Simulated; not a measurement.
## DyGe3P: competing structures

Computed with DFT PBE, scalar-relativistic, plane waves, PAW, and for the lanthanide a 4f-in-core norm-conserving potential. All cells share a 630 eV cutoff and Γ-centred k meshes spaced at most about 0.3 Å⁻¹ (about 0.25 or finer for metals, 2π included). No spin polarisation.

Energies over the elements count from the elements' standard structures at the same level, with no fitted energy shifts. The references include black phosphorus.

These are static total energies at zero pressure. Only the structures computed here compete, so a lower one can exist. The reference form of P is held partly by dispersion forces, which this level lacks.

Invented guesses were relaxed alike, and ends that match in structure were merged. ΔE counts from the first row. Coordination counts Dy or Ge atoms around P (for each partner element, those within 1.25 times its shortest distance or 1.15 times the sum of covalent radii, where it is the nearest in units of that sum or under 1.3). The ends were matched against large subsets of the Crystallography Open Database and the Materials Project, so a missing match doesn't prove that a structure is unreported.

```tsv
#	reached from	type and space group	atoms	Å³/atom	coordination	ΔE (meV/atom)	gap on mesh (eV)	in databases
1	CeBPt3 type (P4mm)	P4mm (No. 99)	5	22.3	P 5	0	0.00	no match
2	random cell	P4/mmm (No. 123)	5	21.6	P 6	338	0.00	no match
3	ErBPd3 type (Pm-3m)	antiperovskite, Pm-3m (No. 221)	5	22.4	P 6	581	0.00	no match
```

The lowest: Space group P4mm (No. 99), tetragonal, a = 3.993 Å, c = 6.994 Å. Around Dy lie 4 P at 2.91 Å and 4 Ge at 3.06 Å; Ge on a site of symmetry 4mm is surrounded by 1 P at 2.31 Å and 4 Ge at 2.61 Å; around Ge on a site of symmetry 2mm lie 2 Ge at 2.61 Å, 4 Ge at 2.82 Å and 2 Dy at 3.06 Å; around P lie 1 Ge at 2.31 Å and 4 Dy at 2.91 Å. Its energy over the elements is −0.37 eV/atom. It lies below the elements, which doesn't yet make it stable against other compounds or structures. An observed structure of this formula, if there is one, may be missing.

Space group P4mm (No. 99). a = 3.993 Å, b = 3.993 Å, c = 6.994 Å, α = 90.00°, β = 90.00°, γ = 90.00°
| atom | site | symmetry | x | y | z |
| --- | --- | --- | --- | --- | --- |
| Dy | 1a | 4mm | 0.0000 | 0.0000 | 0.7952 |
| Ge | 1b | 4mm | 0.5000 | 0.5000 | 0.2242 |
| Ge | 2c | 2mm. | 0.0000 | 0.5000 | 0.4646 |
| P | 1b | 4mm | 0.5000 | 0.5000 | 0.8934 |

The second: Space group P4/mmm (No. 123), tetragonal, a = 3.796 Å, c = 7.502 Å. Dy has 8 Ge at 3.01 Å; around Ge on a site of symmetry 4mm lie 1 P at 2.39 Å, 1 Ge at 2.72 Å and 4 Dy at 3.01 Å; around Ge on a site of symmetry 4/mmm lie 4 P at 2.68 Å; around P lie 2 Ge at 2.39 Å and 4 Ge at 2.68 Å. Counting Dy or Ge atoms around P, the first has P 5 and the second has P 6. The first holds Ge–Ge nets (shortest 2.61 Å); in the second the shortest Ge–Ge distance is 2.72 Å, near bonding range too. Cells relaxed within their symmetry can be saddle points.

```
CELL_PARAMETERS angstrom
3.79601 0.00000 0.00000
0.00000 3.79601 0.00000
0.00000 0.00000 7.50214
ATOMIC_POSITIONS crystal
Dy 0.00000 0.00000 0.00000
Ge 0.50000 0.50000 0.81848
Ge 0.50000 0.50000 0.18152
Ge 0.00000 0.00000 0.50000
P 0.50000 0.50000 0.50000
```

Some structure types and database cells were kept out of the candidates from the start, so a known form may be missing.

The lanthanide is trivalent by construction, without f bands, f moments or other valences. The reference runs of the other elements, and any phases without the lanthanide, used 420 eV, which shifts energies against them by under 10 meV/atom. The lanthanide's reference is the lowest of its hcp, dhcp and fcc cells.
